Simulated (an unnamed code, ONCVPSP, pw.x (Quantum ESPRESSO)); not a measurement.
**Equation-of-state test of one ONCV potential (Zr)**

ONCVPSP 4.0.1.1 (patched build) input, shortened (lines: element, Z, core and valence counts, functional; n l f; lmax; l rc ep ncon nbas qcut; lloc lpopt rc5 dvloc0; l nproj debl; icmod fcfact rcfact), PBE, scalar-relativistic:

```
  Zr 40.00    8    2        4      upf
    1    0    2.00
    2    0    2.00
    2    1    6.00
    3    0    2.00
    3    1    6.00
    3    2   10.00
    4    0    2.00
    4    1    6.00
    4    2    2.00
    5    0    2.00
    2
    0    3.56    0.00    4    7    2.00
    1    3.72    0.09    3    6    2.10
    2    2.02    0.00    4    6    4.40
    4    5    1.92    4.00
    0    2    3.10
    1    2    1.30
    2    3    2.40
    0    0.00    0.00
```

In the p channel the program set the typed energies aside and used 0.050, 1.350 Ha.

Atomic tests: cutoffs needed: 22 Ha and 28 Ha (the cutoffs (Ha) at which the residual kinetic energy of the hardest occupied pseudo-wave falls to 1 and 0.1 mHa per electron); ghost test: no bound ghost flagged; GHOST(+) flagged for s at 79.5 eV; largest excitation error: +335 meV (all-electron minus pseudo) for 4d1 5s0, out of 4 test configurations.

Crystal test: fcc Zr in pw.x 7.5, no spin, 13³ k-points, Fermi–Dirac smearing 0.01 Ry, cutoffs 70/280 Ry. The reference is all-electron LAPW (unnamed code) with the same functional, mesh and smearing; V0 and B0 come from Birch–Murnaghan fits to the pressures at five volumes. Errors are pseudo minus all-electron; Δ is the rms difference of the E(V) curves that follow from these fits, minima aligned, over ±6 % about the mean V0. Mesh and smearing are coarse, so the numbers serve the comparison and aren't converged zero-temperature values; the lattice is a test structure that the element need not adopt.

All-electron: a0 = 4.534 Å (V0 = 23.31 Å³/atom), B0 = 89.0 GPa.

Q: How far does the potential miss the all-electron equation of state?

A: mean pressure error (GPa): +0.94; a0 (Å): 4.552; a0 error (%): +0.39; B0 error (%): -6.7; Δ (meV/atom): 5.0. The largest radius (3.72 bohr) exceeds half the bond length (3.03 bohr), so the spheres overlap, which is one possible source of error among others.

```csv
V (Å³/atom),P all-electron (GPa),P pseudo (GPa)
22.068,5.32,6.07
22.648,2.68,3.56
23.229,0.31,1.28
23.810,-1.83,-0.79
24.390,-3.75,-2.67
```

Q: At the middle volume, how do free energy and pressure move when the wave cutoff is lowered (ecutrho kept at four times it)?

A:

```
cutoff (Ry)  shift of F (meV/atom)  shift of P (GPa)
         32                 +115.0             +0.07
         42                  +63.2             -1.13
         56                   +5.6             -0.35
```

The run at the middle volume (84 k-points, 8 iterations) took about 34 s on one core of a shared host (Neoverse-N1, 64 threads, 124 GiB, load 51).
